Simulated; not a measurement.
These are results of DFT PBE, scalar-relativistic, plane waves, PAW, not measurements. All cells share a 420 eV cutoff and Γ-centred k meshes spaced at most about 0.3 Å⁻¹ (about 0.25 or finer for metals, 2π included). Spin is collinear in cells that carry moments; the others ran without spin or lost their moments.

Temperature and zero-point effects are left out.

Two forms of Co2Ru3 were relaxed alike.

A. (no moments)

```xyz
5
Lattice="-1.3091 1.3091 9.1319 1.3091 -1.3091 9.1319 1.3091 1.3091 -9.1319" Properties=species:S:1:pos:R:3 pbc="T T T"
Co    0.0000    0.0000    1.7814
Co    0.0000    0.0000   16.4825
Ru    0.0000    0.0000   12.7533
Ru    0.0000    0.0000    9.1319
Ru    0.0000    0.0000    5.5106
```

B. (parallel moments up to 1.7 μB)

```xyz
5
Lattice="1.3254 0.7652 10.5705 -1.3254 0.7652 10.5705 0.0000 -1.5304 10.5705" Properties=species:S:1:pos:R:3 pbc="T T T"
Co    0.0000    0.0000    6.2521
Co    0.0000    0.0000   25.4594
Ru    0.0000    0.0000   12.7618
Ru    0.0000    0.0000    0.0000
Ru    0.0000    0.0000   18.9498
```

Question: Which placement of the atoms is lower in energy, and by how much?

Answer: B is lower, by 9 meV/atom. The two share one framework of sites and differ in which element sits where. A has Co and Ru ordered on fcc sites, space group I4/mmm (No. 139), 12.5 Å³/atom and no gap on its mesh; B has Co and Ru ordered on fcc sites, space group R-3m (No. 166), 12.9 Å³/atom and no gap. Counting all near atoms (those within 1.25 times the shortest distance at each site), A and B both have Co 12, Ru 12. Their magnetic states differ too, which can make part of the margin. Even the lower one lies +0.16 eV/atom against the reference forms of the elements (uncorrected), so neither is stable at this level. In A, around Co lie 8 Ru at 2.57–2.61 Å and 4 Co at 2.62 Å; Ru on a site of symmetry 4mm has 4 Co at 2.61 Å and 8 Ru at 2.62–2.65 Å; Ru on a site of symmetry 4/mmm has 8 Co at 2.57 Å and 4 Ru at 2.62 Å. In B, around Co lie 3 Co at 2.47 Å, 3 Ru at 2.62 Å and 6 Co at 2.65 Å; around Ru on a site of symmetry 3m lie 3 Co at 2.62 Å and 9 Ru at 2.65–2.67 Å; Ru on a site of symmetry -3m is surrounded by 12 Ru at 2.65–2.67 Å. Both come from invented guesses.

For metals, differences of a few meV/atom aren't resolved. Another magnetic order may lie lower. Cells relaxed within their symmetry can be saddle points.
